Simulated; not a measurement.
**Ge started on a Cs site next to Cs started on a Sn site in cubic perovskite CsSnI3, 40 atoms, charge 0**

All numbers come from an electronic-structure code (PAW, plane waves, no spin–orbit coupling) at the single k point (¼, ¼, ¼) without its symmetry partners. The atoms were relaxed with PBEsol in a fixed cell; other functionals are single points on those atoms unless said otherwise. The valence top and gap of the host come from its small cell on a dense mesh, with the band extrema sought between the mesh points, lined up by the mean potential, PBEsol gap 0.15 eV, HSE06 gap 0.52 eV, r²SCAN gap 0.31 eV.

Relaxed structure:

```
CELL_PARAMETERS angstrom
12.31446 0.00000 0.00000
0.00000 12.31446 0.00000
0.00000 0.00000 12.31446
ATOMIC_POSITIONS crystal
Cs 0.96149 0.01619 0.98112
Cs 0.98245 0.96362 0.47545
Cs 0.98054 0.51808 0.99038
Cs 0.00646 0.51211 0.51183
Cs 0.52948 0.97410 0.97149
Cs 0.52575 0.96079 0.50195
Cs 0.52851 0.52404 0.96413
Cs 0.29174 0.22118 0.23128
Ge 0.38674 0.38003 0.51880
Sn 0.24650 0.26961 0.77895
Sn 0.24493 0.74628 0.25300
Sn 0.25324 0.76766 0.75485
Sn 0.76895 0.25432 0.25671
Sn 0.75046 0.25626 0.74423
Sn 0.74757 0.74441 0.24274
Sn 0.75472 0.75288 0.73998
I 0.26418 0.37460 0.99394
I 0.22052 0.22924 0.51951
I 0.25590 0.71093 0.99795
I 0.25030 0.80596 0.49931
I 0.70766 0.23794 0.98870
I 0.84577 0.24923 0.49063
I 0.75972 0.75977 0.99120
I 0.75418 0.74089 0.49197
I 0.99450 0.27024 0.18273
I 0.99509 0.26489 0.79107
I 0.99796 0.68997 0.25828
I 0.00421 0.76137 0.74472
I 0.53229 0.25178 0.39292
I 0.49330 0.26252 0.73141
I 0.49769 0.79056 0.23361
I 0.50441 0.75904 0.74802
I 0.16185 0.96649 0.21120
I 0.25269 0.01178 0.81759
I 0.29615 0.49882 0.34659
I 0.25434 0.51136 0.69672
I 0.76678 0.00109 0.24715
I 0.75274 0.00479 0.72976
I 0.72092 0.50059 0.22044
I 0.76106 0.50502 0.74743
```

Chemical potentials μ are those of reference phases of the elements at zero temperature by the same functional (the usual solids, diamond for C, grey Sn, and the molecules H2, N2, O2, F2, Cl2, Br2 and S8).

| functional | E(defect) − E(host) − Σ nμ + q·E_VBM (eV) | monopole (eV) | alignment (eV) | formation energy at E_F = VBM (eV) | moment (μB) | wall time, shared host |
| --- | --- | --- | --- | --- | --- | --- |
| PBEsol | 1.66 | 0.00 | 0.00 | 1.66 | 0 (no spin) | 48 s on NVIDIA H100 (relaxation) |
| HSE06 | 2.00 | 0.00 | 0.00 | 2.00 | 0 (no spin) | 47 s on NVIDIA H100 |
| r²SCAN | 2.15 | 0.00 | 0.00 | 2.15 | 0 (no spin) | 2.4 min on 4 threads of EPYC 7R13 |

All elements are taken at their own reference at once; growth conditions shift these energies, within the limits that competing phases set.

The ideal cubic host may itself distort, and that gain is in these energies.

One k point and a cell of this size can leave errors of several tenths of an eV in such numbers.
